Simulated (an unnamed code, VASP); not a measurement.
## MgO in VASP and in the unnamed code

```
Mg O
1.0
     2.87664    0.00000    0.00000
     0.00000    2.87664    0.00000
     0.00000    0.00000    4.39754
Mg O
2 2
Direct
  0.00000 0.00000 0.00000
  0.50000 0.50000 0.50000
  0.50000 0.50000 0.00000
  0.00000 0.00000 0.50000
```

The cell was built by a generator and isn't the measured one.

Alike in both runs: functional PBE; k mesh 8 × 8 × 6; occupations gaussian, width 0.02 eV; no spin polarisation.

The unnamed code relaxed the structure, and its values are those at the end. VASP's run is a single point on that final structure, the one shown.

```csv
,VASP,unnamed code
version,VASP 6.6.1,unnamed code
potentials or method,"VASP PAW PBE potentials, release 64 (Mg, O)","scalar-relativistic, plane waves, PAW"
plane-wave cutoff (eV),520,420
valence electrons in the cell,16,32
```

VASP gave:

* gap on the k mesh at the Fermi level (eV): 4.86
* least direct gap on the mesh (eV): 4.86
* pressure (GPa): 10.8

Question: Estimate the unnamed code's values.

Answer: gap on the k mesh at the Fermi level (eV): 4.88; least direct gap on the mesh (eV): 4.88; pressure (GPa): 11.4.

The two sets of potentials don't hold the same shells in valence.

Expect the measured gap to be larger: semilocal functionals such as PBE lack the derivative discontinuity.

Cost of the runs:

|  | VASP | unnamed code |
| --- | --- | --- |
| wall time | not given | 7.4 s |
| run on | 1 core | 4 threads |
| processor | Intel Xeon Platinum 8259CL (Skylake/Cascade Lake) | Intel Xeon at 2.7 GHz |
| launch command | `mpirun -np 1 vasp_std > vasp.out` | `dft run input.yaml --threads 4 --pin off --max-ram 10240MiB --backend cpu --events-out ev --progress --plain --runs-dir out` |

Each time is that of a single run on a shared host, so it is rough. The unnamed code's time covers its whole relaxation, of 7 steps. The unnamed code was a development build.
